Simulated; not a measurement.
Computed with DFT PBE, scalar-relativistic, plane waves, PAW. Cutoff 420 eV, Γ-centred meshes of about 0.25 Å⁻¹ or finer for metals and 0.3 Å⁻¹ for insulators (2π included), Gaussian smearing. No spin polarisation.

This relaxed Ti₃C cell comes from a structure search over trial cells.

```
Ti C
1.0
     3.04394    0.00000    0.00000
    -1.52197    2.63613    0.00000
     0.00000    0.00000    7.17916
Ti C
3 1
Direct
  0.33333 0.66667 0.16266
  0.66667 0.33333 0.83734
  0.00000 0.00000 0.50000
  0.00000 0.00000 0.00000
```

Q: Does it survive phonon and random-displacement tests?

A: As far as tested, yes. The phonons on a 3×3×1 q mesh of the computed 4-atom cell show no imaginary mode. (Phonon run: 12×12×6 k mesh, Gaussian smearing of 0.10 eV.) After random moves of the atoms it relaxes back. The optical modes at Γ run from 119 to 634 cm⁻¹, and the highest mode on the mesh lies at 653 cm⁻¹. Ti on a site of symmetry 3m is surrounded by 3 C at 2.11 Å and 12 Ti at 2.92–3.04 Å; Ti on a site of symmetry -3m is surrounded by 12 Ti at 2.99–3.04 Å and 2 C at 3.59 Å; C has 6 Ti at 2.11 Å, 6 C at 3.04 Å and 8 Ti at 3.59–3.70 Å. The phonon run warned that its eigensolver hadn't fully converged.

Phonons of metals hang on the k mesh and the smearing.

Wall times, where recorded: PBE cell relaxation (4 atoms), 26 s on one thread; PBE phonon run, 6.3 min on 3 threads. They ran on Intel Xeon at 2.7 GHz. The times give a sense of scale, and aren't a controlled comparison. The hosts were shared, and the program was a development build.
